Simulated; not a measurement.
**K started on a Ga site in zincblende GaN, 64 atoms, charge −2**

All numbers come from an electronic-structure code (PAW, plane waves, no spin–orbit coupling) at the single k point (¼, ¼, ¼) without its symmetry partners. The atoms were relaxed with PBEsol in a fixed cell; other functionals are single points on those atoms unless said otherwise. The valence top and gap of the host come from its small cell on a dense mesh, with the band extrema sought between the mesh points, lined up by the mean potential, PBEsol gap 1.70 eV, HSE06 (atoms relaxed with HSE06) gap 3.00 eV. The charge correction uses an assumed dielectric constant of 9.7.

Relaxed structure:

```yaml
crystal:
  lattice:
    - [8.99624, 0.00000, 0.00000]
    - [0.00000, 8.99624, 0.00000]
    - [0.00000, 0.00000, 8.99624]
  atoms:
    - { symbol: Ga, position: [0.99939, 0.99975, 0.99990] }
    - { symbol: Ga, position: [0.99948, 0.99977, 0.49989] }
    - { symbol: Ga, position: [0.99942, 0.49976, 0.99997] }
    - { symbol: Ga, position: [0.99949, 0.49977, 0.49993] }
    - { symbol: Ga, position: [0.49945, 0.99973, 0.99996] }
    - { symbol: Ga, position: [0.49951, 0.99977, 0.49994] }
    - { symbol: Ga, position: [0.49946, 0.49977, 0.99996] }
    - { symbol: Ga, position: [0.24909, 0.24945, 0.99930] }
    - { symbol: Ga, position: [0.24653, 0.24678, 0.50316] }
    - { symbol: Ga, position: [0.24892, 0.75030, 0.00058] }
    - { symbol: Ga, position: [0.24674, 0.75281, 0.49691] }
    - { symbol: Ga, position: [0.74998, 0.24930, 0.00067] }
    - { symbol: Ga, position: [0.75246, 0.24696, 0.49691] }
    - { symbol: Ga, position: [0.74982, 0.75012, 0.99910] }
    - { symbol: Ga, position: [0.75226, 0.75259, 0.50278] }
    - { symbol: Ga, position: [0.24911, 0.99926, 0.24954] }
    - { symbol: Ga, position: [0.24899, 0.00048, 0.75046] }
    - { symbol: Ga, position: [0.24656, 0.50300, 0.24698] }
    - { symbol: Ga, position: [0.24658, 0.49683, 0.75293] }
    - { symbol: Ga, position: [0.74997, 0.00045, 0.24949] }
    - { symbol: Ga, position: [0.74986, 0.99891, 0.75030] }
    - { symbol: Ga, position: [0.75242, 0.49680, 0.24719] }
    - { symbol: Ga, position: [0.75228, 0.50263, 0.75281] }
    - { symbol: Ga, position: [0.99889, 0.24944, 0.24959] }
    - { symbol: Ga, position: [0.00020, 0.24933, 0.75040] }
    - { symbol: Ga, position: [0.00018, 0.75025, 0.24950] }
    - { symbol: Ga, position: [0.99850, 0.75011, 0.75023] }
    - { symbol: Ga, position: [0.50272, 0.24685, 0.24699] }
    - { symbol: Ga, position: [0.49640, 0.24691, 0.75293] }
    - { symbol: Ga, position: [0.49638, 0.75267, 0.24714] }
    - { symbol: Ga, position: [0.50243, 0.75259, 0.75278] }
    - { symbol: K, position: [0.49922, 0.49931, 0.49995] }
    - { symbol: N, position: [0.12420, 0.12455, 0.12469] }
    - { symbol: N, position: [0.12022, 0.12052, 0.62591] }
    - { symbol: N, position: [0.12030, 0.62573, 0.12076] }
    - { symbol: N, position: [0.12424, 0.62531, 0.62545] }
    - { symbol: N, position: [0.62542, 0.12057, 0.12074] }
    - { symbol: N, position: [0.62498, 0.12462, 0.62544] }
    - { symbol: N, position: [0.62498, 0.62532, 0.12471] }
    - { symbol: N, position: [0.65090, 0.65114, 0.65128] }
    - { symbol: N, position: [0.37396, 0.37428, 0.12470] }
    - { symbol: N, position: [0.34876, 0.34919, 0.65086] }
    - { symbol: N, position: [0.37361, 0.87893, 0.12084] }
    - { symbol: N, position: [0.37379, 0.87524, 0.62548] }
    - { symbol: N, position: [0.87862, 0.37395, 0.12084] }
    - { symbol: N, position: [0.87491, 0.37410, 0.62545] }
    - { symbol: N, position: [0.87459, 0.87490, 0.12455] }
    - { symbol: N, position: [0.87846, 0.87884, 0.62568] }
    - { symbol: N, position: [0.37394, 0.12456, 0.37446] }
    - { symbol: N, position: [0.37360, 0.12059, 0.87921] }
    - { symbol: N, position: [0.34911, 0.65031, 0.34966] }
    - { symbol: N, position: [0.37376, 0.62531, 0.87536] }
    - { symbol: N, position: [0.87865, 0.12066, 0.37406] }
    - { symbol: N, position: [0.87457, 0.12445, 0.87504] }
    - { symbol: N, position: [0.87492, 0.62533, 0.37422] }
    - { symbol: N, position: [0.87851, 0.62563, 0.87898] }
    - { symbol: N, position: [0.12424, 0.37428, 0.37444] }
    - { symbol: N, position: [0.12027, 0.37395, 0.87920] }
    - { symbol: N, position: [0.12036, 0.87896, 0.37404] }
    - { symbol: N, position: [0.12404, 0.87489, 0.87503] }
    - { symbol: N, position: [0.65018, 0.34936, 0.34951] }
    - { symbol: N, position: [0.62497, 0.37408, 0.87537] }
    - { symbol: N, position: [0.62498, 0.87522, 0.37421] }
    - { symbol: N, position: [0.62527, 0.87884, 0.87896] }
```

Chemical potentials μ are those of reference phases of the elements at zero temperature by the same functional (the usual solids, diamond for C, grey Sn, and the molecules H2, N2, O2, F2, Cl2, Br2 and S8).

| functional | E(defect) − E(host) − Σ nμ + q·E_VBM (eV) | monopole (eV) | alignment (eV) | formation energy at E_F = VBM (eV) | moment (μB) | wall time, shared host |
| --- | --- | --- | --- | --- | --- | --- |
| PBEsol | 7.97 | 0.94 | 0.02 | 8.93 | 0 (no spin) | 4.1 s on NVIDIA GB200 (relaxation) |
| HSE06 (atoms relaxed with HSE06) | 9.92 | 0.94 | 0.03 | 10.89 | 0 (no spin) | 16 s on NVIDIA GB200 (relaxation) |

How does the monopole term follow by hand for this cubic cell?

q²·α·e²/(4πε₀)/(2εL) with the Madelung constant α = 2.837 and e²/4πε₀ = 14.40 eV·Å: 4 × 2.837 × 14.40 / (2 × 9.7 × 8.996) = 0.94 eV.

HSE06 (atoms relaxed with HSE06) one-electron levels near the gap (the ten most localised at most), from the host's valence top, not corrected for the charge's images:

```
level (eV)  spin  filling  atoms sharing it  element of the atom with most weight
     -0.24  both     2.00              39.0                                spread
     -0.24  both     2.00              39.1                                spread
      0.06  both     2.00               7.0                                     N
      0.46  both     2.00               2.5                                     N
      0.66  both     2.00               5.2                                     N
      0.66  both     2.00               5.2                                     N
```

All elements are taken at their own reference at once; growth conditions shift these energies, within the limits that competing phases set.

One k point and a cell of this size can leave errors of several tenths of an eV in such numbers.

Substitutional K stays on the Ga site and pushes its four N neighbours outward, as expected for a large ion with a filled outer shell in a small tetrahedral site. K supplies one valence electron where Ga supplies three, so charge −2 completes the N 2p shell. The occupied HSE06 levels at 0.46 and 0.66 eV lie low in the gap and are N-derived: weakly covalent K–N bonding leaves these lone-pair-like states less stabilised than in the host. Their one-plus-two pattern probably reflects a tetrahedral triplet split by the sampled k point rather than a Jahn–Teller distortion, for which a filled triplet offers no drive.

The formation energy falls twice as fast as the Fermi level rises, yet stays clearly positive up to the conduction edge with both functionals. This suggests low equilibrium solubility, consistent with size mismatch and the loss of strong Ga–N bonds. The higher HSE06 value at the valence top probably reflects, in part, a deeper band edge. Acceptor ionisation energies would require the neutral and singly negative states.
